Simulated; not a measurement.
SiO2 on the sites of polar orthorhombic HfO2 (relaxed group Pbcn) was relaxed with 3 functionals in a plane-wave code, cell and atoms free, the symmetry of the start kept (meshes: PBE 6×6×6, r2SCAN 4×6×6, PBEsol 4×6×6). The cell comes from a prototype generator: it can be a known phase or a hypothetical one. Spin polarisation is off.

The PBE result:
Space group Pbcn (No. 60). a = 4.115 Å, b = 5.082 Å, c = 4.526 Å, α = 90.00°, β = 90.00°, γ = 90.00°

| atom | site | symmetry | x | y | z |
| --- | --- | --- | --- | --- | --- |
| Si | 4c | .2. | 0.0000 | 0.6519 | 0.7500 |
| O | 8d | 1 | 0.7691 | 0.3824 | 0.9201 |

Space group Pbcn (No. 60), orthorhombic; a = 4.115 Å, b = 5.082 Å, c = 4.526 Å in the conventional setting, 7.89 Å³ an atom. Si is surrounded by 6 O at 1.78–1.84 Å; O is surrounded by 3 Si at 1.78–1.84 Å.

Q: What lattice does r2SCAN give?

A: a = 4.071 Å, b = 5.030 Å, c = 4.483 Å; the volume differs by -3.0 % from PBE's. Si has 6 O at 1.76–1.82 Å; O has 3 Si at 1.76–1.82 Å.

Q: How does the cell change with PBEsol?

A: a = 4.082 Å, b = 5.041 Å, c = 4.496 Å; the volume differs by -2.3 % from PBE's. Si is surrounded by 6 O at 1.77–1.82 Å; O is surrounded by 3 Si at 1.77–1.82 Å.

Q: Held at the r2SCAN cell, what mean stress does PBE find, and does its sign point to its own minimum?

A: Yes. PBE +9.71 GPa, and its relaxed volume is +3.1 % from r2SCAN's. Compression counts positive, so a positive stress asks for a larger cell.

Wall-clock times with 12 atoms in the input: PBE band structure, 2.3 s; r2SCAN relaxation, 5.3 s; PBEsol relaxation, 7.4 s; PBE relaxation, 15 s. They ran on one NVIDIA H100 GPU, with 2 threads of AMD EPYC 7R13 (Zen 3). Each time covers all that its run computed. The hosts were shared with other jobs. The program was a development build.
